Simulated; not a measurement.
A trial form of SiB₃

Method: DFT PBE, scalar-relativistic, plane waves, PAW. Cutoff 420 eV, Gaussian smearing, Γ-centred meshes. Cell and atoms relax first on a coarse mesh, the cell is then made exact in the group found at 0.06 to 0.08 Å, and last on a converged mesh; the steps can't lower the symmetry of their start. No spin polarisation.

The guess for SiB₃ was proposed by analogy with related compounds (R3m, No. 160). Its size is a guess.

```xyz
12
Lattice="2.7000 1.5588 4.3333 -2.7000 1.5588 4.3333 0.0000 -3.1177 4.3333" Properties=species:S:1:pos:R:3 pbc="T T T"
Si    1.7361   -1.0023   10.1227
Si   -1.7361   -1.0023   10.1227
Si    0.0000    2.0047   10.1227
B    -1.7847    1.0304    2.9683
B    -1.2015    0.6937    4.6453
B     1.7847    1.0304    2.9683
B     1.2015    0.6937    4.6453
B     0.0000   -2.0608    2.9683
B     0.0000   -1.3874    4.6453
B     1.2015   -0.6937    8.3547
B     0.0000    1.3874    8.3547
B    -1.2015   -0.6937    8.3547
```

The zero of energy is the elements' standard structures at the same level; no fitted shifts are applied.

Question: Describe the relaxed structure.

Answer: The symmetry stays R3m (No. 160). The volume per atom grows by 1.7 %, from 9.1 to 9.3 Å³. The shortest distance goes from 1.78 Å (Si–B) to 1.73 Å (B–B). The ratio c/a of the conventional cell changes by a factor of 1.32. Conventional cell: a = 4.951 Å, c = 15.727 Å. Si has 4 B at 2.09–2.28 Å, 2 Si at 2.39 Å and 2 Si at 2.56 Å; around B on its first site lie 5 B at 1.73–1.80 Å and 1 Si at 2.09 Å; B on its second site has 5 B at 1.76–1.91 Å and 2 Si at 2.28 Å; B on its third site is surrounded by 4 B at 1.80–1.81 Å, 2 B at 2.02 Å and 1 Si at 2.21 Å.

```
Si B
1.0
     2.47532    1.42913    5.24241
    -2.47532    1.42913    5.24241
     0.00000   -2.85826    5.24241
Si B
3 9
Direct
  0.95263 0.43460 0.95263
  0.43460 0.95263 0.95263
  0.95263 0.95263 0.43460
  0.02588 0.67594 0.02588
  0.21475 0.60043 0.21475
  0.67594 0.02588 0.02588
  0.60043 0.21475 0.21475
  0.02588 0.02588 0.67594
  0.21475 0.21475 0.60043
  0.77728 0.36895 0.77728
  0.77728 0.77728 0.36895
  0.36895 0.77728 0.77728
```

Question: Give its energy and gap.

Answer: The formation energy is +0.41 eV/atom and the gap on the 6×6×6 mesh of the 12-atom cell is 0 eV (a metal).

It can't be a ground state, since the elements alone are lower.

The last run used Gaussian smearing of 0.10 eV. The cell is a metal run without spin; a magnetic state may lie lower. Symmetry constrained the relaxation, so the result can be a saddle point. Another cell of the same search, in R-3m, lies 113 meV/atom lower, so this cell isn't the stable form at this level.

Timing: 3 of the runs behind this (PBE cell relaxation; inputs of 12 to 16 atoms) took 23 to 35 s of wall time each, on one thread of AMD EPYC 9R45 (Zen 5). Launch command: `dft run input.yaml --threads 1 --pin off --max-ram 2560MiB --backend cpu --events-out ev --progress --plain --runs-dir out`. The hosts were shared with other jobs. The program was a development build.
